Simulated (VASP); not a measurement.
# Which face does K expose?, part 3 of 4

Aim: compare the low-index faces of K at one level of theory.

VASP 6.6.1; PBE; plane waves and PAW (K_pv).

So far. Step 4 (Relaxing the slab, 7 atoms, face K(110)): The start already met the threshold, so nothing moved, which says little where the restoring forces are soft. Step 5 (Vacuum level and density of states, 7 atoms, face …): The vacuum level lies 2.34 eV above the Fermi level at the upper face; both faces agree, as the slab has next to no dipole.

## Step 6: Surface relaxation, 9 atoms, face K(100)

System of this step: K(100). The cell holds 9 atoms: 9 K. Cell: a = 5.288 Å, b = 5.288 Å, c = 36.153 Å, α = 90.0°, β = 90.0°, γ = 90.0°. It derives from K. 9 layers of bcc K, cut at this functional's lattice. Vacuum lies along c.

INCAR reads:

```
SYSTEM = K
PREC = Normal
ENCUT = 320
EDIFF = 1E-05
NELM = 120
ISMEAR = 1
SIGMA = 0.15
LREAL = .FALSE.
ALGO = Fast
GGA = PE
NBANDS = 40
LORBIT = 11
LWAVE = .FALSE.
LCHARG = .FALSE.
KPAR = 4
LASPH = .TRUE.
IBRION = 2
NSW = 40
ISIF = 2
EDIFFG = -0.03
POTIM = 0.4
MAXMIX = 40
```

POSCAR reads:

```
K
1.0
    5.2883596070      0.0000000000      0.0000000000
    0.0000000000      5.2883596070      0.0000000000
    0.0000000000      0.0000000000     36.1534384280
K
9
Direct
    0.0000000000      0.0000000000      0.2074491500
    0.5000000000      0.5000000000      0.2805868600
    0.0000000000      0.0000000000      0.3537245700
    0.5000000000      0.5000000000      0.4268622900
    0.0000000000      0.0000000000      0.5000000000
    0.5000000000      0.5000000000      0.5731377100
    0.0000000000      0.0000000000      0.6462754300
    0.5000000000      0.5000000000      0.7194131400
    0.0000000000      0.0000000000      0.7925508500
```

KPOINTS reads:

```
Automatic mesh
0
Gamma
6 6 1
0 0 0
```

PAW data sets: K_pv (PBE family, release 64).

Launch:

```
mpirun -np 4 vasp_std
```

Output:

```text
[banner, memory and clock lines left out]
running    4 mpi-ranks, on    1 nodes
 distrk:  each k-point on    1 cores,    4 groups
 distr:  one band on    1 cores,    1 groups

 POSCAR found type information on POSCAR K
 POSCAR found :  1 types and       9 ions
 LDA part: xc-table for (Slater+PW92), standard interpolation
 POSCAR, INCAR and KPOINTS ok, starting setup
 FFT: planning ... GRIDC
 FFT: planning ... GRID_SOFT
 FFT: planning ... GRID
 WAVECAR not read
 entering main loop
       N       E                     dE             d eps       ncg     rms          rms(c)
DAV:   1     0.134632339507E+03    0.13463E+03   -0.21292E+04  1120   0.780E+02
DAV:   2    -0.371477023440E+01   -0.13835E+03   -0.13198E+03   904   0.166E+02
DAV:   3    -0.893438291335E+01   -0.52196E+01   -0.48279E+01   984   0.252E+01
DAV:   4    -0.910752727479E+01   -0.17314E+00   -0.17268E+00  1000   0.426E+00
DAV:   5    -0.911682168244E+01   -0.92944E-02   -0.92931E-02  1024   0.768E-01    0.422E+00
RMM:   6    -0.921712852752E+01   -0.10031E+00   -0.50695E-01   900   0.129E+00    0.278E+00
RMM:   7    -0.905456187019E+01    0.16257E+00   -0.15632E-01   847   0.104E+00    0.229E+00
RMM:   8    -0.884928338288E+01    0.20528E+00   -0.93064E-02   905   0.795E-01    0.441E-01
RMM:   9    -0.884219540080E+01    0.70880E-02   -0.11083E-02   906   0.336E-01    0.157E-01
RMM:  10    -0.884273938580E+01   -0.54399E-03   -0.23580E-03   907   0.159E-01    0.776E-02
RMM:  11    -0.884300295434E+01   -0.26357E-03   -0.10400E-03   894   0.934E-02    0.431E-02
RMM:  12    -0.884334287274E+01   -0.33992E-03   -0.54542E-04   803   0.620E-02    0.253E-02
RMM:  13    -0.884333012760E+01    0.12745E-04   -0.58056E-04   735   0.457E-02    0.135E-02
RMM:  14    -0.884335139388E+01   -0.21266E-04   -0.11544E-04   616   0.185E-02    0.120E-02
RMM:  15    -0.884332877571E+01    0.22618E-04   -0.48611E-05   624   0.176E-02    0.528E-03
RMM:  16    -0.884333124151E+01   -0.24658E-05   -0.13775E-05   376   0.832E-03
   1 F= -.88433312E+01 E0= -.88360843E+01  d E =-.884333E+01
 curvature:   0.00 expect dE= 0.000E+00 dE for cont linesearch  0.000E+00
 trial: gam= 0.00000 g(F)=  0.431E-04 g(S)=  0.000E+00 ort = 0.000E+00 (trialstep = 0.100E+01)
 search vector abs. value=  0.431E-04
 reached required accuracy - stopping structural energy minimisation
```

It took 43 s on 4 MPI ranks of AMD EPYC 7R43, shared host; peak memory 1.4 GiB; 2.8 min of CPU time.

From OUTCAR (step 6):

```text
   k-points           NKPTS =     10   k-points in BZ     NKDIM =     10   number of bands    NBANDS=     40

   ENCUT  =  320.0 eV  23.52 Ry    4.85 a.u.   7.71  7.71 52.73*2*pi/ulx,y,z

   NELECT =      63.0000    total number of electrons

 E-fermi :  -1.5271

 k-point     1 :       0.0000    0.0000    0.0000
  band No.  band energies     occupation
    ...
     29      -3.4411      2.00000
     30      -3.1408      2.00000
     31      -2.7591      2.00000
     32      -2.2760      2.00000
     33      -1.7515      2.05563
     34      -1.2186     -0.01327
     35      -0.6990     -0.00000
     36      -0.2310     -0.00000
     37       0.1938     -0.00000
     38       0.2028     -0.00000
    ...

  Total       -0.5391761     -0.5391761     -0.0039940      0.0000000      0.0000000      0.0000000
  in kB       -0.8543773     -0.8543773     -0.0063289      0.0000000      0.0000000      0.0000000
  external PRESSURE =      -0.5716945 kB  Pullay stress =       0.0000000 kB

 POSITION                                       TOTAL-FORCE (eV/Angst)
 -----------------------------------------------------------------------------------
      0.00000      0.00000      7.50000         0.000000     -0.000000     -0.007546
      2.64418      2.64418     10.14418        -0.000000     -0.000000      0.010359
      0.00000      0.00000     12.78836        -0.000000     -0.000000     -0.011643
      2.64418      2.64418     15.43254        -0.000000      0.000000      0.016062
      0.00000      0.00000     18.07672         0.000000     -0.000000      0.000000
      2.64418      2.64418     20.72090         0.000000      0.000000     -0.016062
      0.00000      0.00000     23.36508         0.000000     -0.000000      0.011643
      2.64418      2.64418     26.00926         0.000000     -0.000000     -0.010359
      0.00000      0.00000     28.65344         0.000000     -0.000000      0.007546
 -----------------------------------------------------------------------------------
    total drift:                                0.000000     -0.000000     -0.000000

  FREE ENERGIE OF THE ION-ELECTRON SYSTEM (eV)
  ---------------------------------------------------
  free  energy   TOTEN  =        -8.8433312415 eV

  energy  without entropy=       -8.8215903317  energy(sigma->0) =       -8.83608427

[... 1 part as in an earlier step ...]

[... 15 further parts left out ...]
```

CONTCAR:

```
K
   1.00000000000000
     5.2883596070000003    0.0000000000000000    0.0000000000000000
     0.0000000000000000    5.2883596070000003    0.0000000000000000
     0.0000000000000000    0.0000000000000000   36.1534384280000012
  K
     9
Direct
     0.0000000000000000    0.0000000000000000    0.2074491500000022
     0.5000000000000000    0.5000000000000000    0.2805868599999997
     0.0000000000000000    0.0000000000000000    0.3537245699999971
     0.5000000000000000    0.5000000000000000    0.4268622900000025
     0.0000000000000000    0.0000000000000000    0.5000000000000000
     0.5000000000000000    0.5000000000000000    0.5731377099999975
     0.0000000000000000    0.0000000000000000    0.6462754300000029
     0.5000000000000000    0.5000000000000000    0.7194131400000003
     0.0000000000000000    0.0000000000000000    0.7925508499999978
```

The run keeps the 16 symmetry operations of its start, so it cannot find a distortion of lower symmetry.

Hardly anything moved in the relaxation; the energy changed by under 0.2 meV an atom.

Numbers from this step:

```
electronic cycles       : 16
electrons               : 63
free energy (TOTEN)     : -8.843 eV
energy at zero smearing : -8.836 eV
Fermi energy            : -1.527 eV
```

The start already met the threshold, so nothing moved, which says little where the restoring forces are soft.

## Step 7: Vacuum level and density of states, 9 atoms, face K(100)

INCAR reads:

```
SYSTEM = K
PREC = Normal
ENCUT = 320
EDIFF = 1E-06
NELM = 120
ISMEAR = 1
SIGMA = 0.15
LREAL = .FALSE.
ALGO = Fast
GGA = PE
NBANDS = 40
LORBIT = 11
LWAVE = .FALSE.
LCHARG = .TRUE.
KPAR = 4
LASPH = .TRUE.
IDIPOL = 3
LDIPOL = .TRUE.
DIPOL = 0.5 0.5 0.5
LVHAR = .TRUE.
LVACPOTAV = .TRUE.
NEDOS = 1500
```

POSCAR is that of step 6.

KPOINTS is that of step 6.

Launch:

```
mpirun -np 4 vasp_std
```

Output:

```text
[... set-up lines as in an earlier step ...]
 entering main loop
       N       E                     dE             d eps       ncg     rms          rms(c)
[... 1 cycle as in an earlier step ...]
DAV:   2    -0.371477023464E+01   -0.13835E+03   -0.13198E+03   904   0.166E+02
DAV:   3    -0.893438291351E+01   -0.52196E+01   -0.48279E+01   984   0.252E+01
DAV:   4    -0.910752727483E+01   -0.17314E+00   -0.17268E+00  1000   0.426E+00
DAV:   5    -0.911682168232E+01   -0.92944E-02   -0.92931E-02  1024   0.768E-01    0.422E+00
RMM:   6    -0.921711549217E+01   -0.10029E+00   -0.50692E-01  1046   0.129E+00    0.278E+00
RMM:   7    -0.905471148686E+01    0.16240E+00   -0.19461E-01  1029   0.102E+00    0.226E+00
RMM:   8    -0.885138354940E+01    0.20333E+00   -0.79456E-02  1033   0.775E-01    0.469E-01
RMM:   9    -0.884267306973E+01    0.87105E-02   -0.12755E-02  1044   0.353E-01    0.157E-01
RMM:  10    -0.884271262809E+01   -0.39558E-04   -0.23489E-03  1058   0.150E-01    0.895E-02
RMM:  11    -0.884306733374E+01   -0.35471E-03   -0.10596E-03  1036   0.107E-01    0.463E-02
RMM:  12    -0.884333014270E+01   -0.26281E-03   -0.52977E-04  1058   0.617E-02    0.255E-02
RMM:  13    -0.884334100834E+01   -0.10866E-04   -0.67856E-04  1055   0.537E-02    0.166E-02
RMM:  14    -0.884334314999E+01   -0.21417E-05   -0.10990E-04  1023   0.209E-02    0.124E-02
RMM:  15    -0.884335627262E+01   -0.13123E-04   -0.61308E-05   970   0.231E-02    0.606E-03
RMM:  16    -0.884332965826E+01    0.26614E-04   -0.20498E-05   777   0.108E-02    0.435E-03
RMM:  17    -0.884341517342E+01   -0.85515E-04   -0.26577E-05   825   0.986E-03    0.422E-03
RMM:  18    -0.884343657123E+01   -0.21398E-04   -0.45026E-06   703   0.469E-03    0.211E-03
RMM:  19    -0.884347864182E+01   -0.42071E-04   -0.11341E-05   775   0.778E-03    0.156E-03
RMM:  20    -0.884348036526E+01   -0.17234E-05   -0.63557E-07   452   0.214E-03    0.979E-04
RMM:  21    -0.884348168594E+01   -0.13207E-05   -0.77327E-07   515   0.275E-03    0.415E-04
RMM:  22    -0.884348195840E+01   -0.27246E-06   -0.97774E-08   300   0.102E-03
 [... a notice as in an earlier step ...]

   1 F= -.88434820E+01 E0= -.88362353E+01  d E =-.217401E-01
```

Run time: 62 s. Hardware: 4 MPI ranks; peak memory 1.4 GiB.

From OUTCAR (step 7):

```text
   NELECT =      63.0000    total number of electrons

 dipolmoment           0.000000      0.000000     -0.000000 electrons x Angstroem

 E-fermi :  -1.5260

 k-point     1 :       0.0000    0.0000    0.0000
  band No.  band energies     occupation
    ...
     29      -3.4400      2.00000
     30      -3.1396      2.00000
     31      -2.7578      2.00000
     32      -2.2748      2.00000
     33      -1.7506      2.05554
     34      -1.2177     -0.01334
     35      -0.7009     -0.00000
     36      -0.2411     -0.00000
     37       0.2009     -0.00000
     38       0.2039     -0.00000
    ...

  Total       -0.5433807     -0.5433807     -0.0062647      0.0000000      0.0000000      0.0000000
  in kB       -0.8610397     -0.8610397     -0.0099270      0.0000000      0.0000000      0.0000000
  external PRESSURE =      -0.5773355 kB  Pullay stress =       0.0000000 kB

 POSITION                                       TOTAL-FORCE (eV/Angst)
 -----------------------------------------------------------------------------------
      0.00000      0.00000      7.50000         0.000000     -0.000000     -0.006809
      2.64418      2.64418     10.14418         0.000000     -0.000000      0.010396
      0.00000      0.00000     12.78836        -0.000000      0.000000     -0.010813
      2.64418      2.64418     15.43254        -0.000000     -0.000000      0.015898
      0.00000      0.00000     18.07672        -0.000000      0.000000     -0.000000
      2.64418      2.64418     20.72090         0.000000     -0.000000     -0.015898
      0.00000      0.00000     23.36508         0.000000      0.000000      0.010813
      2.64418      2.64418     26.00926        -0.000000      0.000000     -0.010396
      0.00000      0.00000     28.65344        -0.000000      0.000000      0.006809
 -----------------------------------------------------------------------------------
    total drift:                                0.000000     -0.000000     -0.000000

  FREE ENERGIE OF THE ION-ELECTRON SYSTEM (eV)
  ---------------------------------------------------
  free  energy   TOTEN  =        -8.8434819584 eV

  energy  without entropy=       -8.8217418467  energy(sigma->0) =       -8.83623525

 vacuum level on the upper side and lower side of the slab         0.717         0.717

[... 8 parts as in an earlier step ...]

[... 9 further parts left out ...]
```

Numbers from this step:

- electronic cycles: 22
- Fermi energy: -1.526 eV
- vacuum levels: 0.717, 0.717 eV
- work functions of the upper and lower face: 2.243, 2.243 eV

The planar average of the electrostatic potential oscillates, so the rows of the table below give means over windows of 2.6 Å about each position, cut where the curve ends. Its maxima inside the range that stand out by 2 % of the span (Å: eV): 7.6: 1.29, 10.2: 1.47, 12.8: 1.45, 15.5: 1.43, 18.1: 1.51, 20.7: 1.43, 23.4: 1.45, 26.0: 1.47, 28.6: 1.29. Its minima: 6.7: 1.09, 8.6: 0.972, 11.3: 0.996, 14.3: 0.968, 16.5: 1.02, 19.7: 1.02, 21.8: 0.968, 24.9: 0.996, 27.6: 0.972, 29.5: 1.09.

Zero at the Fermi level. The planar average of the electrostatic potential by height; means over each step:

| height (Å) | planar average of the electrostatic potential (eV) |
| --- | --- |
| 1.30 | 2.25 |
| 3.90 | 2.20 |
| 6.50 | 1.42 |
| 9.10 | 1.19 |
| 11.70 | 1.20 |
| 14.30 | 1.18 |
| 16.90 | 1.24 |
| 19.50 | 1.23 |
| 22.10 | 1.18 |
| 24.70 | 1.20 |
| 27.30 | 1.17 |
| 29.90 | 1.50 |
| 32.50 | 2.22 |
| 35.10 | 2.25 |

Density of states in the PAW spheres, an atom over height of the layer and energy from the Fermi level.

Values in states/eV, 22 rows by 9 columns, each cell a mean:
```
0.232 0.235 0.257 0.264 0.266 0.264 0.257 0.235 0.232
0.208 0.197 0.200 0.200 0.204 0.200 0.200 0.197 0.208
0.161 0.178 0.187 0.171 0.153 0.171 0.187 0.178 0.161
0.111 0.115 0.104 0.121 0.131 0.121 0.104 0.115 0.111
0.089 0.123 0.119 0.113 0.097 0.113 0.119 0.123 0.089
0.043 0.073 0.068 0.063 0.065 0.063 0.068 0.073 0.043
0.012 0.029 0.039 0.038 0.035 0.038 0.039 0.029 0.012
0.000 0.001 0.001 0.002 0.002 0.002 0.001 0.001 0.000
0.000 0.000 0.000 0.000 0.000 0.000 0.000 0.000 0.000
0.000 0.000 0.000 0.000 0.000 0.000 0.000 0.000 0.000
0.000 0.000 0.000 0.000 0.000 0.000 0.000 0.000 0.000
0.000 0.000 0.000 0.000 0.000 0.000 0.000 0.000 0.000
0.000 0.000 0.000 0.000 0.000 0.000 0.000 0.000 0.000
0.000 0.000 0.000 0.000 0.000 0.000 0.000 0.000 0.000
0.000 0.000 0.000 0.000 0.000 0.000 0.000 0.000 0.000
0.000 0.000 0.000 0.000 0.000 0.000 0.000 0.000 0.000
0.000 0.000 0.000 0.000 0.000 0.000 0.000 0.000 0.000
0.000 0.000 0.000 0.000 0.000 0.000 0.000 0.000 0.000
0.000 0.000 0.000 0.000 0.000 0.000 0.000 0.000 0.000
0.000 0.000 0.000 0.000 0.000 0.000 0.000 0.000 0.000
0.000 0.000 0.000 0.000 0.000 0.000 0.000 0.000 0.000
0.000 0.000 0.000 0.000 0.000 0.000 0.000 0.000 0.000
```
Columns: height of the layer (Å) from 7.5 to 28.7; rows upwards: energy from the Fermi level (eV) from -7.9 to 0.5.

Valence density in the ca plane at fractional y = 0.000, with atoms of K within 0.2 Å of it. It is the smooth field of the valence electrons, not physical close to the nuclei.

Ten steps, logarithmic in the rise over the least value, from '0' (0.0 e/Å³) to '9' (3.1 e/Å³), each cell a mean:
```
99975210000125899863100001136899852000000000
78763110000113688752100000125788631000000000
45431100000012355421100000112455310000000000
12211000000001122111000000011122100000000000
11110000000000111100000000001110000000000000
00000000000000000000000000000000000000000000
00000000000000000000000000000000000000000000
00000000000000000000000000000000000000000000
00000000000000000000000000000000000000000000
11111000000001111110000000011111100000000000
33321100000011233211000000111233210000000000
67652100000013567632100000114676521000000000
89874110000124789863100001136898742000000000
99985210000125899973100001137999852000000000
```
Columns run along c (16.0 Å, from fractional 0.49 to 0.93 of the cell), rows up along a (5.3 Å). Atoms in or near the plane, at fractional coordinates: K at (0.50, 0.00), K at (0.65, 0.00), K at (0.79, 0.00).

The map of layer states is cut here 0.5 eV above the Fermi level, so it leaves out the states above that.

The vacuum level lies 2.24 eV above the Fermi level at the upper face; both faces agree, as the slab has next to no dipole.

The program found no field-free point at its default tolerance, but its printed level agrees with the flat part of the planar average.

On this mesh the fine structure of the density of states is sampling noise, and high empty states may be cut by the number of bands.

(Part 3 of 4 ends here.)

[Lines on the potential files, build, host, timing and source positions are cut from VASP's logs without a mark.]

[Logs are printed without paths, hosts, clocks, repeated set-up lines and the standing remarks that a program may print on its own settings, such as how far it seeks lower states.]

[Hosts, paths, dates, database ids (printed as entryN), source tags and the programs' standing remarks are cut or masked in the printed files.]

[Runs that stopped without an error message from VASP are left out.]

[In band tables of VASP the shares of atoms and orbitals are scaled to a sum of 1 inside the atoms' spheres.]
